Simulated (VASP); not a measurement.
From an unnamed-code input to VASP: CsI (rocksalt)

Unnamed-code input

```yaml
crystal:
  lattice:
    - [0.0, 3.8932108015, 3.8932108015]
    - [3.8932108015, 0.0, 3.8932108015]
    - [3.8932108015, 3.8932108015, 0.0]
  atoms:
    - { symbol: Cs, position: [0.0, 0.0, 0.0] }
    - { symbol: I, position: [0.5, 0.5, 0.5] }
kpoints:
  mp_grid: { grid: [6, 6, 6] }
  band_path:
    path:
      - [0.0, 0.0, 0.0]
      - [0.5, 0.0, 0.5]
      - [0.625, 0.25, 0.625]
      - [0.375, 0.375, 0.75]
      - [0.5, 0.5, 0.5]
      - [0.5, 0.25, 0.75]
    npoints: 1
hamiltonian:
  xc: pbe
scf:
  occupations: { method: fermi_dirac, width: 0.02 }
  n_extra_bands: 4
output:
  forces: true
  stress: true
  eigenvalues: true
```

**Question.** Translate this input to VASP.

**Answer.** 

INCAR

```
LREAL = .FALSE.
NELM = 120
SIGMA = 0.02
NBANDS = 15
ISIF = 2
EDIFF = 1E-7
ISMEAR = -1
LCHARG = .FALSE.
PREC = Accurate
IBRION = -1
ENCUT = 520
LASPH = .TRUE.
GGA = PE
LWAVE = .FALSE.
NSW = 0
```

KPOINTS

```
KPOINTS created by Atomic Simulation Environment
0
Gamma
6 6 6
0 0 0
```

KPOINTS_OPT

```
special points
6
Reciprocal
0.0000000000 0.0000000000 0.0000000000 1
0.5000000000 0.0000000000 0.5000000000 1
0.6250000000 0.2500000000 0.6250000000 1
0.3750000000 0.3750000000 0.7500000000 1
0.5000000000 0.5000000000 0.5000000000 1
0.5000000000 0.2500000000 0.7500000000 1
```

POSCAR

```
Cs I
 1.0000000000000000
     0.0000000000000000    3.8932108014808100    3.8932108014808100
     3.8932108014808100   -0.0000000000000000    3.8932108014808100
     3.8932108014808100    3.8932108014808100   -0.0000000000000000
 Cs  I
   1   1
Cartesian
 -0.0000000000000000 -0.0000000000000000 -0.0000000000000000
  3.8932108014808100  3.8932108014808100  3.8932108014808100
```

VASP ran with the recommended PBE PAW datasets (16 valence electrons in the cell). Other inputs would serve too.

```json
{"": "gap between bands v and c", "unnamed code": "3.92 eV", "VASP": "3.91 eV"}
{"": "least direct gap", "unnamed code": "3.92 eV", "VASP": "3.91 eV"}
{"": "pressure", "unnamed code": "0.2 GPa", "VASP": "0.3 GPa"}
```

Datasets and cutoffs are each program's own. VASP's cell holds 16 valence electrons and the unnamed code's 26. The unnamed code's stress includes a Pulay correction; VASP's doesn't.

The PBE single point behind this (2 atoms in its input) took 37 s of wall time on one MPI rank of Intel Xeon Platinum 8488C. The command was `mpirun -np 1 vasp_std`. The host was shared, so the time is rough.
